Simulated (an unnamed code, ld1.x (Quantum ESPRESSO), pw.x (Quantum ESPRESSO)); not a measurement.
## From atom to crystal: RRKJ potential for Ti (Z = 22)

ld1.x (Quantum ESPRESSO) 7.5 input, shortened:

```
&input
   title='Ti', zed=22., rel=1, dft='PBESOL', iswitch=3,
   config='[Ar] 3d2 4s1.5 4p0'
 /
 &inputp
   pseudotype=2, tm=.false., lloc=0,
   nlcc=.true., new_core_ps=.true., rcore=1.50
 /
3
4P  2  1   0.00   0.00  2.90  2.90  0.0
3D  3  2   2.00   0.00  1.55  1.55  0.0
4S  1  0   1.50   0.00  2.40  2.40  0.0
 &test
   configts(1)='3d2 4s1.5 4p0'
 /
```

Atomic tests: cutoffs needed: 60 Ry and 70 Ry (the cutoffs (Ry, on a coarse ladder) from which the occupation-weighted sum of valence levels, in a spherical-Bessel basis at the reference potential, stays within 10 and 1 mRy of its value at 400 Ry); ghost test: no extra level below or beside the all-electron valence levels (p, d, s, f tested) (spherical-Bessel basis up to 400 Ry, 20 bohr box); largest excitation error: -472 meV (all-electron minus pseudo) for 3d1 4s2 4p1, out of 7 test configurations.

Crystal test: sc Ti in pw.x 7.5, no spin, 13³ k-points, Fermi–Dirac smearing 0.01 Ry, cutoffs 85/340 Ry. The reference is all-electron LAPW (unnamed code) with the same functional, mesh and smearing; V0 and B0 come from Birch–Murnaghan fits to the pressures at five volumes. Errors are pseudo minus all-electron; Δ is the rms difference of the E(V) curves that follow from these fits, minima aligned, over ±6 % about the mean V0. Mesh and smearing are coarse, so the numbers serve the comparison and aren't converged zero-temperature values; the lattice is a test structure that the element need not adopt.

All-electron: a0 = 2.601 Å (V0 = 17.59 Å³/atom), B0 = 83.9 GPa.

Task: How far does the potential miss the all-electron equation of state?

Result: mean pressure error (GPa): +8.10. The pressure does not cross zero within the volumes sampled, so no fit is given. The largest radius (2.90 bohr) exceeds half the bond length (2.46 bohr), so the spheres overlap, which is one possible source of error among others. This is a poor potential for the solid.

| V (Å³/atom) | P all-electron (GPa) | P pseudo (GPa) |
| --- | --- | --- |
| 16.796 | 4.20 | 13.69 |
| 17.238 | 1.76 | 10.49 |
| 17.680 | -0.42 | 7.62 |
| 18.122 | -2.37 | 5.04 |
| 18.564 | -4.12 | 2.73 |

Task: At the middle volume, how do free energy and pressure move when the wave cutoff is lowered (ecutrho kept at four times it)?

Result:

```json
{"cutoff (Ry)": "38", "shift of F (meV/atom)": "+5228.5", "shift of P (GPa)": "-126.47"}
{"cutoff (Ry)": "51", "shift of F (meV/atom)": "+769.4", "shift of P (GPa)": "-39.38"}
{"cutoff (Ry)": "68", "shift of F (meV/atom)": "+15.3", "shift of P (GPa)": "-1.96"}
```

The run at the middle volume (84 k-points, 9 iterations) took about 11 s on one core of a shared host (Neoverse-V1, 32 threads, 247 GiB, load 17).
